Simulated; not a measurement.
## Mg started on an Al site in wurtzite AlN, 96 atoms, charge −1

All numbers come from an electronic-structure code (PAW, plane waves, no spin–orbit coupling) at the single k point (¼, ¼, ¼) without its symmetry partners. The atoms were relaxed with PBEsol in a fixed cell; other functionals are single points on those atoms unless said otherwise. The valence top and gap of the host come from its small cell on a dense mesh, with the band extrema sought between the mesh points, lined up by the mean potential, PBEsol gap 4.09 eV, HSE06 gap 5.54 eV. The charge correction uses an assumed dielectric constant of 8.5.

Cell: a = 9.341 Å, b = 10.787 Å, c = 9.967 Å, α = 90.00°, β = 90.00°, γ = 90.00°.

Nearest atoms after relaxation, from the placed atom (for vacancies from the middle of the vacant sites): N at 2.02 Å, N at 2.02 Å, N at 2.02 Å, N at 2.05 Å, N at 3.07 Å, Al at 3.07 Å, Al at 3.07 Å, Al at 3.07 Å.

Chemical potentials μ are those of reference phases of the elements at zero temperature by the same functional (the usual solids, diamond for C, grey Sn, and the molecules H2, N2, O2, F2, Cl2, Br2 and S8).

```
functional  E(defect) − E(host) − Σ nμ + q·E_VBM (eV)  monopole (eV)  alignment (eV)  formation energy at E_F = VBM (eV)  moment (μB)  wall time, shared host
    PBEsol                                       3.51           0.24            0.00                                3.75  0 (no spin)       22 s (relaxation)
     HSE06                                       4.42           0.24            0.00                                4.66  0 (no spin)                 2.1 min
```

HSE06 one-electron levels near the gap (the ten most localised at most), from the host's valence top, not corrected for the charge's images:

| level (eV) | spin | filling | atoms sharing it | element of the atom with most weight |
| --- | --- | --- | --- | --- |
| -0.15 | both | 2.00 | 12.5 | N |
| -0.03 | both | 2.00 | 13.1 | N |
| 0.06 | both | 2.00 | 10.5 | N |

All elements are taken at their own reference at once; growth conditions shift these energies, within the limits that competing phases set.

One k point and a cell of this size can leave errors of several tenths of an eV in such numbers.

Cost: 9 of the runs behind this needed 0.7 s to 5.6 min of wall time each (median 11 s), on 7 to 8 threads of Arm Neoverse V2 (where recorded), plus one NVIDIA GB300 GPU for 5 of the runs. For example: PBEsol single point (3 runs), 0.7 to 31 s each on 7 to 8 threads, plus one NVIDIA GB300 GPU for one of the runs; HSE06 single point (5 runs), 6.1 s to 5.6 min each on 7 to 8 threads, plus one NVIDIA GB300 GPU for 3 of the runs. The times give a sense of scale, and aren't a controlled comparison. Some machines were shared, and the program was a development build.
